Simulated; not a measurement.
# Equation of state of ruthenium, hcp

Level of theory: DFT, RPBE, plane waves (420 eV) with PAW, scalar-relativistic. The PAW files were generated under PBE, with cores re-solved for the functional.

The cell is scaled uniformly from the relaxed one, with fractional coordinates and shape fixed. Energies are extrapolated to zero smearing, pressures are those at the given smearing. Magnetic state: spin not included.

```json
{"V (Å³/atom)": "12.299", "E − E₀ (meV/atom)": "234.5", "P (GPa)": "51.32"}
{"V (Å³/atom)": "12.858", "E − E₀ (meV/atom)": "94.8", "P (GPa)": "30.08"}
{"V (Å³/atom)": "13.417", "E − E₀ (meV/atom)": "21.2", "P (GPa)": "13.27"}
{"V (Å³/atom)": "13.976", "E − E₀ (meV/atom)": "0.0", "P (GPa)": "-0.02"}
{"V (Å³/atom)": "14.535", "E − E₀ (meV/atom)": "20.0", "P (GPa)": "-10.50"}
{"V (Å³/atom)": "15.094", "E − E₀ (meV/atom)": "72.6", "P (GPa)": "-18.73"}
{"V (Å³/atom)": "15.653", "E − E₀ (meV/atom)": "150.7", "P (GPa)": "-25.17"}
```

Question: Fit a third-order Birch-Murnaghan equation.

Answer: V₀ = 13.96 Å³/atom, B₀ = 295 GPa, B₀′ = 4.9.

Timing: 7 timed runs behind this (RPBE equation of state; inputs of 2 atoms) took 4.8 to 6.1 s of wall time each (median 5 s), on 4 threads (processor not recorded). The program was a development build.
